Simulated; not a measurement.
Calculated with an electronic-structure code: ZrSn2, settings compared

The input file (plane waves):

```yaml
crystal:
  lattice:
    - [2.733607, 4.734743, 0.0]
    - [-2.733607, 4.734743, 0.0]
    - [0.0, 0.0, 7.465399]
  atoms:
    - { symbol: Zr, position: [0.5, 0.5, 0.5] }
    - { symbol: Zr, position: [0.5, 0.0, 0.83333] }
    - { symbol: Zr, position: [0.0, 0.5, 0.16667] }
    - { symbol: Sn, position: [0.16667, 0.16667, 0.5] }
    - { symbol: Sn, position: [0.83333, 0.33334, 0.83333] }
    - { symbol: Sn, position: [0.66666, 0.16667, 0.16667] }
    - { symbol: Sn, position: [0.83333, 0.83333, 0.5] }
    - { symbol: Sn, position: [0.16667, 0.66666, 0.83333] }
    - { symbol: Sn, position: [0.33334, 0.83333, 0.16667] }
  symmetry: { tolerance: 0.0003 }
kpoints:
  mp_grid: { grid: [4, 4, 3], shift: [0, 0, 0] }
magnetization:
  spin_polarized: false
scf:
  occupations: { method: gaussian, width: 0.1279 }
hamiltonian:
  pseudopotentials: { kind: paw }
  xc: pbe
basis:
  ecutwfc: 420
output:
  forces: true
  stress: true
  eigenvalues: true
```

Run with:

```bash
dft run input.yaml --threads 1 --pin off --max-ram 2560MiB --backend cpu --events-out ev --progress --plain --runs-dir out
```

Origin of the cell: a known structure type with other elements, at an estimated volume, so it need not be a known compound.

Output of this run (shortened):

```
Warning: the atoms were moved onto the symmetric positions of the space group found under crystal.symmetry.tolerance 3.0e-4 (fractional; no operation is sought that the atoms, as they stand i […]
Pseudopotentials: kind: paw
Pseudopotential: Zr, paw, valence charge 12, recommended cutoff 420 eV (normal), Zr.paw
Pseudopotential: Sn, paw, valence charge 14, recommended cutoff 420 eV (normal), Sn.paw
Functional definition: PBE
  exchange = pbe_x(kappa = kappa, mu = beta*pi^2/3)
  correlation = pbe_c(beta = beta)
Crystal: 9 atoms, lattice volume = 193.248 Å³
Basis set: ecut = 420 eV, 3739 PW (Γ), exchange–correlation on 80×80×100 points (8 copies of the dense FFT grid, shifted against one another)
Bands: 72, of which v1, the nominal top of the filled ones, is band 60 counted from 1 (59 counted from 0)
Symmetry: 12 space group operations
Space group: P6222 (ITA 180), of the structure as read, at distance tolerance 1.7e-3 Å
[… 5 lines left out …]
Initial density: superposition of atomic densities (neutral atoms: chi_scale 0, normalization atom), corrected by the library's trained network
Functional: x = pbe(κ = 0.804, μ = 0.219515), c = pbe(β = 0.066725)
SCF iter   1: F=—  HF=-48700.269575 eV  Δρ=2.44e-3  dr2=1.71e-2  defer=3
SCF iter   2: F=—  HF=-48700.269801 eV  Δρ=1.48e-3  dr2=5.39e-3  defer=3
SCF iter   3: F=—  HF=-48700.269670 eV  Δρ=3.19e-4  dr2=2.74e-4  defer=3
SCF iter   4: F=—  HF=-48700.269637 eV  Δρ=8.44e-5  dr2=1.63e-5  defer=3
SCF iter   5: F=—  HF=-48700.269646 eV  Δρ=2.73e-5  dr2=1.80e-6  defer=3
SCF iter   6: F=—  HF=-48700.269646 eV  Δρ=6.33e-6  dr2=1.25e-7  defer=3
SCF iter   7: F=-48700.269646 eV  HF=-48700.269646 eV  Δρ=1.49e-6  dr2=5.40e-9
SCF 1 converged in 7 iterations: F = -48700.269646 eV  dr2 = 5.40e-9
SCF converged after 7 iterations
Free energy (F): -48700.269646 eV
Harris-Foulkes:  -48700.269646 eV  (|F-HF|=2.24e-9)
Internal energy: -48700.236919 eV  (E = F + TS)
E sigma→0 (E₀):  -48700.253282 eV
Entropy (-TS):   -0.032726 eV (-3.636 meV/atom)
Fermi energy:    14.436254 eV
--- Per-component energies (eV) ---
  E_band       = -433.072800
  E_kinetic    = 2139.705925
  E_local      = -5795.771604  (includes V_loc(G=0)·N_el)
  E_nonlocal   = 49.111675
  E_hartree    = 3362.722760
  E_xc         = -2787.844297
  E_vxc        = -1160.794381  (∫ρ·V_xc dr)
  E_paw        = -33691.557942  (= ΣΔE_a)
  E_vpaw       = -2390.770162  (= ΣTr[D̂ρ^β])
  E_aug_tail   = 0.000071  (compensation charges beyond the density's cutoff)
  E_ewald      = -11976.603508
  E_smearing   = -0.032726  (= −TS)
  Σ components = -48700.269646   (vs F -48700.269646, Δ=0.00e0)
--- Forces (eV/Å), atoms counted from 1 ---
  atom   1  Zr     0.000000     0.000000     0.000000
  atom   2  Zr     0.000000     0.000000    -0.000000
  atom   3  Zr     0.000000    -0.000000    -0.000000
  atom   4  Sn     0.000000     0.118393     0.000000
  atom   5  Sn    -0.102531     0.059196    -0.000000
  atom   6  Sn    -0.102531    -0.059196    -0.000000
  atom   7  Sn     0.000000    -0.118393     0.000000
  atom   8  Sn     0.102531    -0.059196     0.000000
  atom   9  Sn     0.102531     0.059196    -0.000000
  max |Σ_I F_I| component: 9.71e-17 eV/Å
--- Stress (GPa, compression-positive) ---
        6.435380      -0.000000       0.000000
       -0.000000       6.435380       0.000000
       -0.000000       0.000000      11.122606
  P = ⅓ Tr σ = 7.9978 GPa (79.978 kbar)
```

The same input was run again with these changes:

1. `scf.initial_density.chi_scale` default → 0.3
2. `total_charge` default → 1; typed moments: none
3. `scf.mixing.algorithm` default → broyden; `scf.mixing.beta` default → 0.9; `scf.mixing.ndim` default → 2
4. `hamiltonian.xc` pbe → rpbe; `kpoints.mp_grid.shift` [0, 0, 0] → [0.5, 0.5, 0.5]; `scf.initial_density.chi_scale` default → 0.1

```tsv
run	end	SCF iterations	P (GPa)	max force component (eV/Å)	moment (μB)	ΔE(σ→0) (meV/atom)
base	converged	7	8.00	0.118	–	0
1	converged	9	8.00	0.118	–	0.00
2	converged	7	–	0.159	–	–
3	converged	7	8.00	0.118	–	0.00
4	converged	8	10.26	0.176	–	–
```

Energies are compared only where functional, datasets, charge and starting cell are the same.

Caveats of the base run: no moments, though an odd count or open d shells may carry them; the k mesh is coarse if the cell is a metal.

Run 2: charged cell with a uniform background, whose pressure depends on convention.
Run 4: forces of this functional can be a tenth off on datasets made under PBE; the k mesh keeps only part of the crystal's symmetry.

Time of the base run: 11 s on 1 thread of Arm Neoverse V1, on a shared host, peak memory 0.43 GiB, from the program's own first density.
